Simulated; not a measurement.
Computed with an electronic-structure code, DFT PBE, scalar-relativistic, plane waves, PAW. All cells share a 420 eV cutoff and Γ-centred k meshes spaced about 0.3 Å⁻¹ or finer (0.25 for metals, 2π included). No spin polarisation in the final relaxations.

Temperature and zero-point effects are left out. All come from trial cells, and lower structures may exist.

Task: Order these relaxed structures of Zr₄Ge₃Ir by energy, lowest first, with the energy over the lowest of them.
A.

```
Zr Ge Ir
1.0
     5.43726    0.00000    0.00000
     0.00000    3.94540    0.00000
    -0.04251    0.00000    7.17424
Zr Ge Ir
4 3 1
Direct
  0.86794 0.50000 0.83210
  0.11812 0.00000 0.17299
  0.37389 0.00000 0.68125
  0.63296 0.50000 0.31113
  0.15613 0.50000 0.45248
  0.85010 0.00000 0.54962
  0.35298 0.50000 0.95728
  0.64788 0.00000 0.04314
```

B.

```
Zr Ge Ir
1.0
    -5.20567    5.20567    2.71848
     5.20567   -5.20567    2.71848
     5.20567    5.20567   -2.71848
Zr Ge Ir
8 6 2
Cartesian
  4.3738 2.9110 0.0000
  2.9110 4.3738 2.7185
  2.2947 0.8319 0.0000
  0.8319 2.2947 2.7185
  4.3738 -2.9110 2.7185
  2.9110 6.0375 0.0000
  0.8319 8.1167 0.0000
  2.2947 -0.8319 2.7185
  0.0000 0.0000 1.3592
  0.0000 0.0000 4.0777
  6.7917 1.5860 0.0000
  -1.5860 3.6197 2.7185
  1.5860 3.6197 0.0000
  3.6197 1.5860 2.7185
  0.0000 5.2057 1.3592
  5.2057 0.0000 1.3592
```

Result: A (0 meV/atom), B (88 meV/atom). Forms: A Pm; B I4/mcm. Counting Ge atoms around Ir and Zr (those within 1.25 times the shortest such distance or 1.15 times the sum of covalent radii, 1.27 where that leaves under three; a plus sign parts nearer from farther groups; a slash parts the counts of unlike sites): A has Zr 4+1/5/6, Ir 2; B has Zr 6, Ir 4.

Spin–orbit coupling, which can matter for Ir, is left out. With atoms moved at random, Pm came back. Without a clear test, and held by symmetry: I4/mcm. Some candidate types were left out of the draw beforehand, so a known form may be missing.

Time and hardware: 4 of the runs behind this (PBE cell relaxation; inputs of 8 to 16 atoms) needed 29 s to 2 min of wall time each, on one thread of AMD EPYC 9R45 (Zen 5). Launch command: `dft run input.yaml --threads 1 --pin off --max-ram 2560MiB --backend cpu --events-out ev --progress --plain --runs-dir out`. The hosts were shared, so the times are rough. The program was a development build.
